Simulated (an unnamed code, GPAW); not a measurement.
**A Na chain with a C atom on top of one atom: relaxation, then transmission at several levels**

Wanted: T(E) of a Na chain with a C atom on top of one atom at a relaxed geometry in two programs, beside the unrelaxed structure.

Program: GPAW 26.7.0 and the unnamed code. Level of theory: unnamed-code plane waves; relaxation of the junction with the lead ends held; PAW set soft_1, in the first sound run; inputs show where later runs differ. Results are calculated unless marked as measured.

## 1. Starting point

The cell holds 16 atoms: 15 Na and 1 C. Its edges and angles: a = 9.000 Å, b = 9.000 Å, c = 49.500 Å, α = 90.0°, β = 90.0°, γ = 90.0°. Regions: left lead, 7 atoms (7 Na); channel, 2 atoms (1 Na and 1 C); right lead, 7 atoms (7 Na). Vacuum lies along a and b. The structure is stacked along c, and the current runs across the ab planes.

## 2. Relaxing the atoms

Transmission follows bond lengths closely, so the atoms between the held lead ends are relaxed first, from a slightly shaken start that lets symmetry break.

The input, input.yaml:

```yaml
crystal:
  lattice:
    - [9.0, 0.0, 0.0]
    - [0.0, 9.0, 0.0]
    - [0.0, 0.0, 49.5]
  atoms:
    - { symbol: Na, position: [0.5, 0.5, 0.0333333333] }
    - { symbol: Na, position: [0.5, 0.5, 0.1] }
    - { symbol: Na, position: [0.5, 0.5, 0.1666666667] }
    - { symbol: Na, position: [0.5, 0.5, 0.2333333333] }
    - { symbol: Na, position: [0.5, 0.5, 0.3] }
    - { symbol: Na, position: [0.4980175877, 0.5021026116, 0.3672965783] }
    - { symbol: Na, position: [0.5034364058, 0.506059487, 0.4330998852] }
    - { symbol: Na, position: [0.501813924, 0.4987792611, 0.4991364554] }
    - { symbol: C, position: [0.7247871359, 0.5004538745, 0.4994453486] }
    - { symbol: Na, position: [0.4993617633, 0.5037341669, 0.567012395] }
    - { symbol: Na, position: [0.5019078122, 0.5011504081, 0.6332271056] }
    - { symbol: Na, position: [0.5, 0.5, 0.7] }
    - { symbol: Na, position: [0.5, 0.5, 0.7666666667] }
    - { symbol: Na, position: [0.5, 0.5, 0.8333333333] }
    - { symbol: Na, position: [0.5, 0.5, 0.9] }
    - { symbol: Na, position: [0.5, 0.5, 0.9666666667] }
kpoints:
  mp_grid: { grid: [1, 1, 2] }
hamiltonian:
  xc: pbe
  pseudopotentials: { kind: paw, paw: { folder: soft_1 } }
scf:
  occupations: { method: fermi_dirac, width: 0.1 }
relax:
  f_tol: 0.03
  max_steps: 80
  constraints: [{ sites: [0, 1, 2, 3, 4, 11, 12, 13, 14, 15] }]
```

Launch:

```bash
$ dft run input.yaml --threads 4 --pin off --max-ram 8192MiB --backend cpu --events-out ev --progress --plain --runs-dir out
```

Numbers of over 12 decimals in the logs are rounded to 6 here.

Log:

```text
Engine: dft, x86_64-unknown-linux-gnu
Pseudopotentials: kind: paw
Pseudopotential: Na, paw, valence charge 9, recommended cutoff 420 eV (normal), soft_1/Na.paw
Pseudopotential: C, paw, valence charge 4, recommended cutoff 420 eV (normal), soft_1/C.paw
Functional definition: PBE
  parameter kappa = 0.804
  parameter beta = 0.066725
  exchange = pbe_x(kappa = kappa, mu = beta*pi^2/3)
  correlation = pbe_c(beta = beta)
Crystal: 16 atoms, lattice volume = 4009.500 Å³
Basis set: ecut = 420 eV, 78353 PW (Γ), exchange–correlation on 128×128×720 points (8 copies of the dense FFT grid, shifted against one another)
Bands: 86, of which v1, the nominal top of the filled ones, is band 70 counted from 1 (69 counted from 0)
Symmetry: 1 space group operations
Space group: P1 (ITA 1), of the structure as read, at distance tolerance 1.6e-4 Å
k-points: 2
Non-local potential: Na, projectors of the file, l = 0: 3, l = 1: 2, l = 2: 1
Non-local potential: C, projectors of the file, l = 0: 2, l = 1: 2, l = 2: 1
PAW form: soft (Blöchl's): semilocal exchange-correlation on the pseudo side does not see the compensation charge
PAW one-centre angular grid: Na, 110 points (default); XC on 64 Gauss nodes
PAW one-centre angular grid: C, 110 points (default); XC on 64 Gauss nodes
Initial density: superposition of atomic densities (neutral atoms: chi_scale 0, normalization atom)
Initial wavefunctions: pseudopotential atomic-orbital guess
Functional: x = pbe(κ = 0.804, μ = 0.219515), c = pbe(β = 0.066725)
SCF iter   1: F=—  HF=-22540.406494 eV  |F-HF|=—  |Δ(HF+E_count)|=         —  Δρ=2.26e-2  dr2=1.08e2  ethr=3.10e-3  ⟨swp⟩=22.0  Hψ=827  notcnv=0
preconditioner: auto → LDOS  [metal: Δε(μ)=0.084 eV  Ē_g=2.851 eV  σ=0.100 eV  W_gap=0.21  n_scr=228 (ndim 8)  ℏωp=2.4 eV  f_vac=0.628  D(μ)=11.58/eV (n_scr^D=22)  β→1.0]
SCF iter   2: F=—  HF=-22584.721761 eV  |F-HF|=—  |Δ(HF+E_count)|=    4.43e1  Δρ=3.54e-2  dr2=3.42e2  ethr=3.10e-3  ⟨swp⟩=14.5  Hψ=581  notcnv=0  defer=1  recentre
SCF iter   3: F=—  HF=-22537.626780 eV  |F-HF|=—  |Δ(HF+E_count)|=    4.71e1  Δρ=1.78e-2  dr2=7.10e1  ethr=3.10e-3  ⟨swp⟩=7.0  Hψ=444  notcnv=0
SCF iter   4: F=—  HF=-22531.742991 eV  |F-HF|=—  |Δ(HF+E_count)|=    5.88e0  Δρ=3.71e-3  dr2=9.34e0  ethr=3.10e-3  ⟨swp⟩=6.0  Hψ=335  notcnv=0
SCF iter   5: F=—  HF=-22531.882518 eV  |F-HF|=—  |Δ(HF+E_count)|=   1.40e-1  Δρ=7.39e-3  dr2=2.26e1  ethr=3.10e-3  ⟨swp⟩=1.0  Hψ=198  notcnv=0  recentre
SCF iter   6: F=—  HF=-22532.472215 eV  |F-HF|=—  |Δ(HF+E_count)|=   5.90e-1  Δρ=1.20e-2  dr2=2.91e1  ethr=3.10e-3  ⟨swp⟩=3.5  Hψ=238  notcnv=0
SCF iter   7: F=—  HF=-22531.773414 eV  |F-HF|=—  |Δ(HF+E_count)|=   6.99e-1  Δρ=6.43e-3  dr2=1.68e1  ethr=3.10e-3  ⟨swp⟩=2.0  Hψ=205  notcnv=0
SCF iter   8: F=—  HF=-22533.524123 eV  |F-HF|=—  |Δ(HF+E_count)|=    1.75e0  Δρ=1.55e-2  dr2=6.25e1  ethr=3.10e-3  ⟨swp⟩=2.0  Hψ=206  notcnv=0  recentre
SCF iter   9: F=—  HF=-22531.749476 eV  |F-HF|=—  |Δ(HF+E_count)|=    1.77e0  Δρ=8.19e-3  dr2=1.39e1  ethr=3.10e-3  ⟨swp⟩=2.0  Hψ=215  notcnv=0
SCF iter  10: F=—  HF=-22531.525433 eV  |F-HF|=—  |Δ(HF+E_count)|=   2.24e-1  Δρ=3.87e-3  dr2=2.52e0  ethr=3.10e-3  ⟨swp⟩=1.0  Hψ=198  notcnv=0
SCF iter  11: F=—  HF=-22531.506353 eV  |F-HF|=—  |Δ(HF+E_count)|=   1.91e-2  Δρ=3.62e-3  dr2=3.45e0  ethr=1.81e-3  ⟨swp⟩=2.0  Hψ=174  notcnv=0
SCF iter  12: F=—  HF=-22531.494231 eV  |F-HF|=—  |Δ(HF+E_count)|=   1.21e-2  Δρ=2.69e-3  dr2=2.69e0  ethr=1.81e-3  ⟨swp⟩=1.0  Hψ=198  notcnv=0
SCF iter  13: F=—  HF=-22531.478957 eV  |F-HF|=—  |Δ(HF+E_count)|=   1.53e-2  Δρ=2.20e-3  dr2=1.72e0  ethr=1.81e-3  ⟨swp⟩=1.0  Hψ=172  notcnv=0
SCF iter  14: F=—  HF=-22531.458423 eV  |F-HF|=—  |Δ(HF+E_count)|=   2.05e-2  Δρ=1.07e-3  dr2=3.14e-1  ethr=1.23e-3  ⟨swp⟩=1.0  Hψ=172  notcnv=0
SCF iter  15: F=—  HF=-22531.455276 eV  |F-HF|=—  |Δ(HF+E_count)|=   3.15e-3  Δρ=2.64e-4  dr2=2.29e-2  ethr=2.26e-4  ⟨swp⟩=1.0  Hψ=185  notcnv=0
SCF iter  16: F=—  HF=-22531.455126 eV  |F-HF|=—  |Δ(HF+E_count)|=   1.50e-4  Δρ=3.96e-5  dr2=1.52e-4  ethr=1.65e-5  ⟨swp⟩=1.0  Hψ=172  notcnv=0
SCF iter  17: F=—  HF=-22531.455242 eV  |F-HF|=—  |Δ(HF+E_count)|=   1.16e-4  Δρ=3.89e-5  dr2=1.83e-4  ethr=1.09e-7  ⟨swp⟩=3.0  Hψ=218  notcnv=0
SCF iter  18: F=-22531.455256 eV  HF=-22531.455257 eV  |F-HF|=3.69e-7  |Δ(HF+E_count)|=   1.50e-5  Δρ=1.33e-5  dr2=7.34e-6  ethr=1.62e-8  ⟨swp⟩=4.5  Hψ=543  notcnv=0
SCF 1 converged in 18 iterations: F = -22531.455256 eV  dr2 = 7.34e-6
  greatest PAW one-centre occupation: 0.999 electrons in one spin orbital (limit 2), on the Na atom at site 7 (counted from 0), in its partial waves of l = 0
relax step   1: F+E_penalty+E_count = -22531.45525634 eV  Δ(F+E_penalty+E_count) = +0.000e0 eV  max|allowed force component| = 2.663e0 eV/Å  Δτ_max = 0.0000 Å  (18 SCF iters, dr2 threshold 2.25e-5 eV, accepted)
Initial density: handed on by an earlier stage of this run
Initial wavefunctions: those handed on with the density
iter 1 solved again at ethr=1.52e-3 eV; its pass at ethr=3.10e-3 eV (dr2=2.12e0 eV) is discarded
SCF iter   1: F=—  HF=-22531.832741 eV  |F-HF|=—  |Δ(HF+E_count)|=         —  Δρ=3.02e-3  dr2=1.78e0  ethr=1.52e-3  ⟨swp⟩=1.0  Hψ=526  notcnv=0
preconditioner: auto → LDOS  [metal: Δε(μ)=0.082 eV  Ē_g=1.904 eV  σ=0.100 eV  W_gap=0.20  n_scr=228 (ndim 8)  ℏωp=2.4 eV  f_vac=0.660  D(μ)=14.43/eV (n_scr^D=40)  β→1.0]
SCF iter   2: F=—  HF=-22531.784064 eV  |F-HF|=—  |Δ(HF+E_count)|=   4.87e-2  Δρ=1.02e-3  dr2=1.15e-1  ethr=1.28e-3  ⟨swp⟩=2.0  Hψ=174  notcnv=0
SCF iter   3: F=—  HF=-22531.798062 eV  |F-HF|=—  |Δ(HF+E_count)|=   1.40e-2  Δρ=9.72e-4  dr2=1.19e-1  ethr=8.28e-5  ⟨swp⟩=2.0  Hψ=193  notcnv=0
SCF iter   4: F=—  HF=-22531.797325 eV  |F-HF|=—  |Δ(HF+E_count)|=   7.37e-4  Δρ=3.58e-4  dr2=1.18e-2  ethr=8.28e-5  ⟨swp⟩=1.0  Hψ=172  notcnv=0
SCF iter   5: F=—  HF=-22531.799422 eV  |F-HF|=—  |Δ(HF+E_count)|=   2.10e-3  Δρ=1.81e-4  dr2=3.09e-3  ethr=8.49e-6  ⟨swp⟩=2.0  Hψ=206  notcnv=0
SCF iter   6: F=—  HF=-22531.799904 eV  |F-HF|=—  |Δ(HF+E_count)|=   4.82e-4  Δρ=5.21e-5  dr2=2.48e-4  ethr=2.22e-6  ⟨swp⟩=2.0  Hψ=207  notcnv=0
SCF iter   7: F=—  HF=-22531.800042 eV  |F-HF|=—  |Δ(HF+E_count)|=   1.39e-4  Δρ=2.07e-5  dr2=3.48e-5  ethr=1.78e-7  ⟨swp⟩=2.0  Hψ=207  notcnv=0
SCF iter   8: F=-22531.800051 eV  HF=-22531.800056 eV  |F-HF|=4.42e-6  |Δ(HF+E_count)|=   1.32e-5  Δρ=6.35e-6  dr2=6.27e-6  ethr=2.50e-8  ⟨swp⟩=5.0  Hψ=494  notcnv=0
SCF 2 converged in 8 iterations: F = -22531.800051 eV  dr2 = 6.27e-6
relax step   2: F+E_penalty+E_count = -22531.80005112 eV  Δ(F+E_penalty+E_count) = -3.448e-1 eV  max|allowed force component| = 1.585e0 eV/Å  Δτ_max = 0.1946 Å  (8 SCF iters, dr2 threshold 1.00e-4 eV, accepted)
[...]
SCF iter   7: F=—  HF=-22532.079486 eV  |F-HF|=—  |Δ(HF+E_count)|=   3.31e-4  Δρ=1.82e-5  dr2=2.82e-5  ethr=1.88e-7  ⟨swp⟩=2.0  Hψ=207  notcnv=0
SCF iter   8: F=-22532.079512 eV  HF=-22532.079511 eV  |F-HF|=1.25e-6  |Δ(HF+E_count)|=   2.42e-5  Δρ=4.52e-6  dr2=1.19e-6  ethr=2.03e-8  ⟨swp⟩=5.0  Hψ=499  notcnv=0
SCF 3 converged in 8 iterations: F = -22532.079512 eV  dr2 = 1.19e-6
relax step   3: F+E_penalty+E_count = -22532.07951184 eV  Δ(F+E_penalty+E_count) = -2.795e-1 eV  max|allowed force component| = 6.415e-1 eV/Å  Δτ_max = 0.1942 Å  (8 SCF iters, dr2 threshold 1.00e-4 eV, accepted)
[... from here on, the SCF cycles and remarks between the steps are left out ...]
relax step   4: F+E_penalty+E_count = -22532.32246051 eV  Δ(F+E_penalty+E_count) = -2.429e-1 eV  max|allowed force component| = 3.265e-1 eV/Å  Δτ_max = 0.1946 Å  (7 SCF iters, dr2 threshold 6.74e-5 eV, accepted)
relax step   5: F+E_penalty+E_count = -22532.59500213 eV  Δ(F+E_penalty+E_count) = -2.725e-1 eV  max|allowed force component| = 4.895e-1 eV/Å  Δτ_max = 0.2000 Å  (8 SCF iters, dr2 threshold 1.75e-5 eV, accepted)
relax step   6: F+E_penalty+E_count = -22532.86774604 eV  Δ(F+E_penalty+E_count) = -2.727e-1 eV  max|allowed force component| = 4.614e-1 eV/Å  Δτ_max = 0.1966 Å  (7 SCF iters, dr2 threshold 6.21e-5 eV, accepted)
relax step   7: F+E_penalty+E_count = -22533.12668957 eV  Δ(F+E_penalty+E_count) = -2.589e-1 eV  max|allowed force component| = 4.507e-1 eV/Å  Δτ_max = 0.1918 Å  (7 SCF iters, dr2 threshold 1.00e-4 eV, accepted)
relax step   8: F+E_penalty+E_count = -22533.33884482 eV  Δ(F+E_penalty+E_count) = -2.122e-1 eV  max|allowed force component| = 3.825e-1 eV/Å  Δτ_max = 0.1922 Å  (7 SCF iters, dr2 threshold 1.00e-4 eV, accepted)
relax step   9: F+E_penalty+E_count = -22533.50748467 eV  Δ(F+E_penalty+E_count) = -1.686e-1 eV  max|allowed force component| = 1.434e-1 eV/Å  Δτ_max = 0.2000 Å  (8 SCF iters, dr2 threshold 1.00e-4 eV, accepted)
relax step  10: F+E_penalty+E_count = -22533.55248298 eV  Δ(F+E_penalty+E_count) = -4.500e-2 eV  max|allowed force component| = 5.065e-2 eV/Å  Δτ_max = 0.2000 Å  (10 SCF iters, dr2 threshold 2.89e-6 eV, accepted)
relax step  11: F+E_penalty+E_count = -22533.55895970 eV  Δ(F+E_penalty+E_count) = -6.477e-3 eV  max|allowed force component| = 1.447e-2 eV/Å  Δτ_max = 0.1586 Å  (11 SCF iters, accepted)
relax step  12: F+E_penalty+E_count = -22533.56088718 eV  Δ(F+E_penalty+E_count) = -1.927e-3 eV  max|allowed force component| = 2.208e-2 eV/Å  Δτ_max = 0.0788 Å  (11 SCF iters, accepted)
relax step  13: F+E_penalty+E_count = -22533.56394257 eV  Δ(F+E_penalty+E_count) = -3.055e-3 eV  max|allowed force component| = 5.432e-2 eV/Å  Δτ_max = 0.1901 Å  (11 SCF iters, accepted)
relax step  14: F+E_penalty+E_count = -22533.56728857 eV  Δ(F+E_penalty+E_count) = -3.346e-3 eV  max|allowed force component| = 1.668e-2 eV/Å  Δτ_max = 0.1937 Å  (9 SCF iters, dr2 threshold 2.95e-6 eV, accepted)
relax step  15: F+E_penalty+E_count = -22533.56728876 eV  Δ(F+E_penalty+E_count) = -1.844e-7 eV  max|allowed force component| = 1.668e-2 eV/Å  Δτ_max = 0.0000 Å  (4 SCF iters, accepted)
SCF iter   1: F=—  HF=-22533.582772 eV  |F-HF|=—  |Δ(HF+E_count)|=         —  Δρ=1.53e-3  dr2=1.12e-1  ethr=1.09e-3  ⟨swp⟩=4.0  Hψ=383  notcnv=0
preconditioner: auto → LDOS  [metal: Δε(μ)=0.110 eV  Ē_g=1.895 eV  σ=0.100 eV  W_gap=0.25  n_scr=228 (ndim 8)  ℏωp=2.4 eV  f_vac=0.658  D(μ)=15.45/eV (n_scr^D=40)  β→1.0]
SCF iter   2: F=—  HF=-22533.565102 eV  |F-HF|=—  |Δ(HF+E_count)|=   1.77e-2  Δρ=9.21e-4  dr2=3.67e-2  ethr=8.06e-5  ⟨swp⟩=2.0  Hψ=231  notcnv=0
SCF iter   3: F=—  HF=-22533.566935 eV  |F-HF|=—  |Δ(HF+E_count)|=   1.83e-3  Δρ=6.69e-4  dr2=2.00e-2  ethr=2.64e-5  ⟨swp⟩=2.0  Hψ=193  notcnv=0
SCF iter   4: F=—  HF=-22533.567823 eV  |F-HF|=—  |Δ(HF+E_count)|=   8.88e-4  Δρ=2.36e-4  dr2=4.85e-3  ethr=1.44e-5  ⟨swp⟩=2.0  Hψ=193  notcnv=0
SCF iter   5: F=—  HF=-22533.569658 eV  |F-HF|=—  |Δ(HF+E_count)|=   1.84e-3  Δρ=1.36e-4  dr2=1.09e-3  ethr=3.49e-6  ⟨swp⟩=2.0  Hψ=201  notcnv=0
SCF iter   6: F=—  HF=-22533.569927 eV  |F-HF|=—  |Δ(HF+E_count)|=   2.69e-4  Δρ=4.44e-5  dr2=1.30e-4  ethr=7.84e-7  ⟨swp⟩=2.0  Hψ=215  notcnv=0
SCF iter   7: F=—  HF=-22533.570028 eV  |F-HF|=—  |Δ(HF+E_count)|=   1.01e-4  Δρ=1.81e-5  dr2=2.16e-5  ethr=9.38e-8  ⟨swp⟩=2.0  Hψ=219  notcnv=0
SCF iter   8: F=—  HF=-22533.569940 eV  |F-HF|=—  |Δ(HF+E_count)|=   8.77e-5  Δρ=1.02e-5  dr2=5.82e-6  ethr=1.56e-8  ⟨swp⟩=2.0  Hψ=297  notcnv=0
SCF iter   9: F=—  HF=-22533.569942 eV  |F-HF|=—  |Δ(HF+E_count)|=   2.21e-6  Δρ=4.28e-6  dr2=1.85e-6  ethr=4.19e-9  ⟨swp⟩=2.0  Hψ=297  notcnv=0
SCF iter  10: F=-22533.569943 eV  HF=-22533.569942 eV  |F-HF|=3.49e-8  |Δ(HF+E_count)|=   8.47e-8  Δρ=1.02e-6  dr2=6.21e-8  ethr=7.19e-11  ⟨swp⟩=4.5  Hψ=672  notcnv=0
SCF 16 converged in 10 iterations: F = -22533.569943 eV  dr2 = 6.21e-8
relax step  16: F+E_penalty+E_count = -22533.56994251 eV  Δ(F+E_penalty+E_count) = -2.654e-3 eV  max|allowed force component| = 1.689e-2 eV/Å  Δτ_max = 0.1920 Å  (10 SCF iters, accepted)
SCF converged after 10 iterations
Free energy (F): -22533.569943 eV
Harris-Foulkes:  -22533.569942 eV  (|F-HF|=3.49e-8)
Internal energy: -22533.063468 eV  (E = F + TS)
E sigma→0 (E₀):  -22533.316705 eV
Entropy (-TS):   -0.506474 eV (-31.655 meV/atom)
Fermi energy:    -2.305147 eV
--- Per-component energies (eV) ---
  E_band       = -4217.683190
  E_kinetic    = 1766.062526
  E_local      = -34663.488862  (includes V_loc(G=0)·N_el)
  E_nonlocal   = 4196.487278
  E_hartree    = 13359.133346
  E_xc         = -577.469875
  E_vxc        = -738.718617  (∫ρ·V_xc dr)
  E_paw        = -4502.422329  (= ΣΔE_a)
  E_vpaw       = -1496.292723  (= ΣTr[D̂ρ^β])
  E_aug_tail   = 0.000253  (compensation charges beyond the density's cutoff)
  E_ewald      = -2111.365806
  E_smearing   = -0.506474  (= −TS)
  E_closure    = 0.000000  (closes the sum)
  Σ components = -22533.569943   (vs F -22533.569943, Δ=0.00e0)
--- Forces (eV/Å), atoms counted from 1 ---
  atom   1  Na     0.00000117     0.00000017     0.00042186
  atom   2  Na     0.00001329     0.00000137    -0.00115096
  atom   3  Na    -0.00030250    -0.00002452     0.00305281
  atom   4  Na     0.00106936     0.00003841    -0.00765153
  atom   5  Na     0.00773606     0.00104570     0.15453559
  atom   6  Na    -0.00749514    -0.00005508     0.00149245
  atom   7  Na    -0.00034882     0.00232558     0.00456590
  atom   8  Na     0.01213592    -0.01057528    -0.00162564
  atom   9  C     -0.01689135     0.00320979    -0.00397826
  atom  10  Na     0.00336350     0.00303554     0.00176730
  atom  11  Na    -0.00785168    -0.00018871    -0.00107473
  atom  12  Na     0.00780865     0.00108187    -0.15573913
  atom  13  Na     0.00109127     0.00005441     0.00773316
  atom  14  Na    -0.00030579    -0.00002759    -0.00309409
  atom  15  Na     0.00001333     0.00000154     0.00117109
  atom  16  Na     0.00000120     0.00000012    -0.00042788
  max |Σ_I F_I| component: 7.67e-5 eV/Å
--- Relaxed structure (16 steps of the walk, 16 accepted, 0 SCFs on fresh bases) ---
  F+E_penalty+E_count = -22533.56994251 eV   max|allowed force component| = 1.689e-2 eV/Å
  atoms:
    - { symbol: Na, position: [0.5, 0.5, 0.0333333333] }
    - { symbol: Na, position: [0.5, 0.5, 0.1] }
    - { symbol: Na, position: [0.5, 0.5, 0.1666666667] }
    - { symbol: Na, position: [0.5, 0.5, 0.2333333333] }
    - { symbol: Na, position: [0.5, 0.5, 0.300000] }
    - { symbol: Na, position: [0.533877, 0.502685, 0.371724] }
    - { symbol: Na, position: [0.562723, 0.515593, 0.452654] }
    - { symbol: Na, position: [0.260446, 0.451973, 0.499737] }
    - { symbol: C, position: [0.518669, 0.505417, 0.499827] }
    - { symbol: Na, position: [0.561065, 0.515222, 0.547024] }
    - { symbol: Na, position: [0.534268, 0.503027, 0.628233] }
    - { symbol: Na, position: [0.5, 0.5, 0.700000] }
    - { symbol: Na, position: [0.5, 0.5, 0.766667] }
    - { symbol: Na, position: [0.5, 0.5, 0.8333333333] }
    - { symbol: Na, position: [0.5, 0.5, 0.900000] }
    - { symbol: Na, position: [0.5, 0.5, 0.966667] }
```

The job ended after 2.1 min (4 threads of Intel Xeon Platinum 8375C at 2.90GHz (Ice Lake), shared host; peak memory 3.9 GiB).

Step by step:

```
step  energy less that of the first step (eV)  largest force component (eV/Å)
   1                                   0.0000                          2.6630
   2                                  -0.3448                          1.5854
   3                                  -0.6243                          0.6415
   4                                  -0.8672                          0.3265
   5                                  -1.1397                          0.4895
   6                                  -1.4125                          0.4614
   7                                  -1.6714                          0.4507
   8                                  -1.8836                          0.3825
   9                                  -2.0522                          0.1434
  10                                  -2.0972                          0.0507
  11                                  -2.1037                          0.0145
  12                                  -2.1056                          0.0221
  13                                  -2.1087                          0.0543
  14                                  -2.1120                          0.0167
  15                                  -2.1120                          0.0167
  16                                  -2.1147                          0.0169
```

The atoms that moved most (Å):

```
atom      dx      dy      dz  length
 Na8  -2.172  -0.421   0.030   2.213
  C9  -1.855   0.045   0.019   1.856
Na10   0.555   0.103  -0.989   1.139
 Na7   0.534   0.086   0.968   1.109
 Na6   0.323   0.005   0.219   0.390
Na11   0.291   0.017  -0.247   0.382
```

Numbers from this step:

- free energy: -22533.5699 eV
- smearing term TS: 0.5065 eV
- symmetry operations: 1

The relaxation lowered the energy of the cell by 2.11 eV.

(Part 1 of 4 ends here.)

[Logs are printed without paths, hosts, clocks, repeated set-up lines and the standing remarks that a program may print on its own settings, such as how far it seeks lower states.]

[Hosts, paths, dates, database ids (printed as entryN), source tags and the programs' standing remarks are cut or masked in the printed files.]
